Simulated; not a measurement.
# ThP (zincblende): equation of state

The task here is to estimate one member of a computed series from the others.

Method: DFT LDA, scalar-relativistic, plane waves, PAW.

3 further runs of the same task are left out: 2 that didn't finish, 1 set aside as unsound or not needed.

## The structure to begin with

Symmetry: F-43m, No. 216, cubic system. Conventional cell: a = 6.339 Å, b = 6.339 Å, c = 6.339 Å, α = 90.00°, β = 90.00°, γ = 90.00°. Th (site symmetry -43m) has 4 P at 2.74 Å as nearest neighbours. P (site symmetry -43m) is surrounded by 4 Th at 2.74 Å.

As a file:

```xyz
2
Lattice="0.0000 3.1696 3.1696 3.1696 0.0000 3.1696 3.1696 3.1696 0.0000" Properties=species:S:1:pos:R:3 pbc="T T T"
Th    0.0000    0.0000    0.0000
P     1.5848    1.5848    1.5848
```

An earlier run at LDA left this cell at 31.844 Å³/atom and 0.00 GPa (8×8×8 mesh).

Volume factors to run: 0.980, 1.020, 0.960, 1.040.

Set-up of the first run:

The input, input.yaml:

```yaml
crystal:
  lattice:
    - [0.0, 3.1483680587, 3.1483680587]
    - [3.1483680587, 0.0, 3.1483680587]
    - [3.1483680587, 3.1483680587, 0.0]
  atoms:
    - { symbol: Th, position: [0.0, 0.0, 0.0] }
    - { symbol: P, position: [0.25, 0.25, 0.25] }
basis:
  ecutwfc: 420
  ecutrho_ratio: 4
kpoints:
  mp_grid: { grid: [8, 8, 8] }
hamiltonian:
  xc: lda
scf:
  occupations: { method: gaussian, width: 0.05 }
output:
  forces: true
  stress: true
  eigenvalues: true
```

Started as:

```console
$ dft run input.yaml --threads 4 --pin off --max-ram 4096MiB --backend cpu --events-out ev --progress --plain --runs-dir out
```

Among the steps run: Volume × 0.980; Scaling the volume by 1.020; At 0.960 of the relaxed volume; At 1.040 of the relaxed volume.

One table of the session follows, with a row left open; its other results are not shown here.

It belongs to the step «Energy and pressure against volume». 

| volume (Å³/atom) | energy (meV/atom) | pressure (GPa) |
| --- | --- | --- |
| 30.570 | 12.85 | 3.31 |
| 31.207 | ? | ? |
| 31.844 | 0.00 | 0.00 |
| 32.481 | 2.86 | -1.44 |
| 33.118 | 11.18 | -2.74 |

**Question.** Estimate the row for volume (Å³/atom) = 31.207.

Worked estimate for «energy (meV/atom)». A straight line through the neighbours (30.570, 12.85) and (31.844, 0.00) gives 12.85 + (0.00 − 12.85) × (31.207 − 30.570) / (31.844 − 30.570) = 6.43; a parabola fitted to 3 rows on both sides gives 3.33.

The run gave: energy (meV/atom): 3.13; pressure (GPa): 1.58. In «energy (meV/atom)» the line misses by +3.30 and the parabola by +0.20.

Run times: 5 of the runs behind this (LDA single point; inputs of 2 atoms) took 1.7 to 8.3 s of wall time each (median 1.7 s), on 4 threads of Arm Neoverse N1. The hosts were shared, so the times are rough. The program was a development build.
